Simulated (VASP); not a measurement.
# MnH₂O₂: magnetic anisotropy

MnH₂O₂, sheet, 5 atoms in the cell. PBEsol, DFT+U, spin-orbit coupling, magnetic anisotropy; PAW potentials Mn_pv, O, H (PBE set).

Method: fixed density (force theorem); Directions run: 2; U: 4 eV on Mn d; LDAUTYPE: 2.

## Input

INCAR.step1:
```
SYSTEM = MnH2O2
PREC = Accurate
ENCUT = 450
EDIFF = 1E-8
NELM = 200
ALGO = Normal
ISMEAR = 0
SIGMA = 0.05
LREAL = .False.
LASPH = .True.
LMAXMIX = 4
LORBIT = 11
LWAVE = .False.
LCHARG = .True.
GGA = PS
GGA_COMPAT = .False.
ISYM = 2
LDAU = .True.
LDAUTYPE = 2
LDAUL = 2 -1 -1
LDAUU = 4 0 0
LDAUJ = 0 0 0
LDAUPRINT = 1
ISPIN = 2
MAGMOM = 5 0 0 0 0
NBANDS = 24
```

INCAR.step2, as INCAR.step1 but for:
```
- LCHARG = .True.
- ISPIN = 2
- MAGMOM = 5 0 0 0 0
- NBANDS = 24
+ LCHARG = .False.
+ LSORBIT = .True.
+ LORBMOM = .True.
+ MAGMOM = 0 0 5 0 0 0 0 0 0 0 0 0 0 0 0
+ SAXIS = 0 0 1
+ ICHARG = 11
+ NBANDS = 49
```

INCAR.step3, as INCAR.step2 but for:
```
- SAXIS = 0 0 1
+ SAXIS = 1 0 0
```

KPOINTS:
```
k-points
0
Gamma
  14 14 1
```

POSCAR:
```
MnH2O2
1.0
    3.2500000000      0.0000000000      0.0000000000
    4.8750000000      2.8145825623      0.0000000000
    0.0000000000      0.0000000000     19.9961600000
Mn O H
1 2 2
Direct
    1.0000000000      0.0000000000      0.5000000000
    1.0000000000      0.3333333333      0.5506337217
    1.0000000000      0.6666666667      0.4493662783
    1.0000000000      0.3333333333      0.5999231853
    1.0000000000      0.6666666667      0.4000768147
```

Commands (each step's output is kept before the next begins):
```
cat potpaw_PBE.64/Mn_pv/POTCAR potpaw_PBE.64/O/POTCAR potpaw_PBE.64/H/POTCAR > POTCAR
cp INCAR.step1 INCAR
mpirun -np 4 vasp_std > vasp.out
cp INCAR.step2 INCAR
mpirun -np 4 vasp_ncl > vasp.out
cp INCAR.step3 INCAR
mpirun -np 4 vasp_ncl > vasp.out
```

## Result

- Largest energy difference between the axes (meV per magnetic atom): 0.01
- Spin moment (muB per cell): 5.00

Energy by direction of the moments:

| Axis (Cartesian) | Energy (meV per magnetic atom) | Orbital moments (muB) |
|---|---|---|
| 0.00 0.00 1.00 | 0.000 | -0.001 0.000 0.000 0.000 0.000 |
| 1.00 0.00 0.00 | 0.009 | -0.001 0.000 0.000 0.000 0.000 |

DFT+U with 4 eV on Mn d.

Limits: The mesh and smearing weren't varied, so small differences aren't settled; the dipole interaction of the moments (shape anisotropy) isn't included; these are results with U (4 eV on Mn d).

VASP 6.6.1 took 409 s on 4 cores (Intel Xeon 6975P-C (Granite Rapids)), a shared host.
